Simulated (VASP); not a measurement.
# ZnS, relaxation of the atoms: which settings are enough?

ZnS, P1 (no. 1), 8 atoms in the cell. SCAN, relaxation of the atoms; PAW potentials Zn, S (PBE set). VASP 6.6.1.

Wanted: energy within 1 meV/atom; two shortest distances of each atom within 0.01 Å.

POSCAR:
```
ZnS
1.0
    5.4040000000      0.0000000000      0.0000000000
    0.0000000000      5.4040000000      0.0000000000
    0.0000000000      0.0000000000      5.4040000000
Zn S
4 4
Direct
    0.7582700000      0.7553250000      0.7511460000
    0.2371320000      0.2563980000      0.7526320000
    0.2469550000      0.7522420000      0.2515840000
    0.7576100000      0.2451560000      0.2539190000
   -0.0056030000     -0.0072970000     -0.0092710000
    0.5115160000      0.4953010000     -0.0068400000
    0.4938140000     -0.0085060000      0.4970140000
    0.0003060000      0.5113820000      0.5098160000
```

The series start from Force threshold EDIFFG (eV/Å): -0.02; Electronic threshold EDIFF (eV): 1e-6; Relaxation method: conjugate gradient, POTIM 0.5; Mixing and least electronic steps: default. Each series keeps the choices made before it, and each single choice may use up half of a tolerance.

## Force threshold EDIFFG (eV/Å)

| Force threshold EDIFFG (eV/Å) | Energy less reference (meV/atom) | Two shortest distances of each atom, largest deviation (Å) | Time (s) |
|---|---|---|---|
| -0.1 | 0.1 | 0.004 | 175 |
| -0.05 | 0.0 | 0.002 | 237 |
| -0.02 | 0.0 | 0.001 | 228 |
| -0.01 | 0.0 | 0.000 | 288 |
| -0.003 (reference) | 0.0 | 0.000 | 297 |

Chosen: -0.1, the loosest value from which every tighter one stays within half of the tolerance.

## Electronic threshold EDIFF (eV)

| Electronic threshold EDIFF (eV) | Energy less reference (meV/atom) | Two shortest distances of each atom, largest deviation (Å) | Time (s) |
|---|---|---|---|
| 0.001 | 0.0 | 0.002 | 91 |
| 0.0001 | 0.0 | 0.001 | 114 |
| 1e-5 | 0.0 | 0.001 | 135 |
| 1e-6 | 0.0 | 0.000 | 175 |
| 1e-7 (reference) | 0.0 | 0.000 | 220 |

Chosen: 0.001.

## Relaxation method

| Relaxation method | Energy less reference (meV/atom) | Two shortest distances of each atom, largest deviation (Å) | SCF iterations | Time (s) |
|---|---|---|---|---|
| conjugate gradient, POTIM 0.5 | 0.0 | 0.000 | 49 | 91 |
| conjugate gradient, POTIM 0.2 | 0.0 | 0.002 | 71 | 133 |
| conjugate gradient, POTIM 1.0 | 0.0 | 0.004 | 58 | 101 |
| quasi-Newton, POTIM 0.5 | 0.1 | 0.003 | 36 | 62 |
| quasi-Newton, POTIM 0.3, 10 steps kept | -0.1 | 0.003 | 83 | 170 |
| quasi-Newton, POTIM 0.5, at least 5 electronic steps | 0.5 | 0.008 | 76 | 122 |
| damped dynamics, POTIM 0.2, SMASS 0.4 | 0.0 | 0.003 | 54 | 99 |
| damped dynamics, POTIM 0.4, SMASS 0.8 | 0.0 | 0.013 | 45 | 83 |
| velocity quench, POTIM 0.1 | 0.0 | 0.002 | 41 | 76 |

Chosen: quasi-Newton, POTIM 0.5, the fastest of those that stay within half of the tolerance.

## Mixing and least electronic steps

| Mixing and least electronic steps | Energy less reference (meV/atom) | Two shortest distances of each atom, largest deviation (Å) | SCF iterations | Time (s) |
|---|---|---|---|---|
| default | 0.0 | 0.000 | 36 | 62 |
| MAXMIX 40 | 0.0 | 0.001 | 41 | 72 |
| NELMIN 4 | 0.0 | 0.001 | 45 | 76 |
| NELMIN 4, MAXMIX 40 | 0.0 | 0.001 | 47 | 82 |
| ALGO Fast | -0.1 | 0.002 | 46 | 94 |

Chosen: default; no other choice that stays within half of the tolerance saves 30 % of the time.

## All choices together

| Input | Energy less reference (meV/atom) | Two shortest distances of each atom, largest deviation (Å) | Time (s) |
|---|---|---|---|
| program defaults (naive) | 0.3 | 0.007 | 87 |
| chosen settings | 0.2 | 0.003 | 62 |
| reference settings throughout | 0.0 | 0.000 | 349 |

The tolerance is met.

## The input

INCAR:
```
ALGO = Normal
EDIFF = 0.001
EDIFFG = -0.1
ENCUT = 350
IBRION = 1
ISIF = 2
ISMEAR = 0
KPAR = 4
LASPH = T
LCHARG = F
LMIXTAU = T
LREAL = F
LWAVE = F
METAGGA = SCAN
NELM = 100
NSW = 150
POTIM = 0.5
PREC = Normal
SIGMA = 0.05
```

KPOINTS:
```
k-points
0
Gamma
  3 3 3
```

Commands:
```
cat potpaw_PBE.64/Zn/POTCAR potpaw_PBE.64/S/POTCAR > POTCAR
mpirun -np 4 vasp_std > vasp.out
```

The naive input happens to agree within the tolerance here, in 87 s.

Limits: the start was distorted on purpose (atoms moved at random), so the space group given is the start's and not the crystal's.

The chosen input took VASP 6.6.1 62 s on 4 cores (Intel Xeon 6975P-C (Granite Rapids)), a shared host.

## An input that fails: ionic step far too long

VASP's message: internal error in: us.F  at line: 1398 internal ERROR SETYLM_AUG: 1 -29 44 44 0 1 -30 If you are not a developer, you should not encounter this problem. Please submit a bug report.

Changes against the starting input:
```
- NELM = 100
- IBRION = 2
- NSW = 150
- POTIM = 0.5
+ NELM = 60
+ IBRION = 3
+ NSW = 30
+ POTIM = 5.0
+ SMASS = 0.4
```
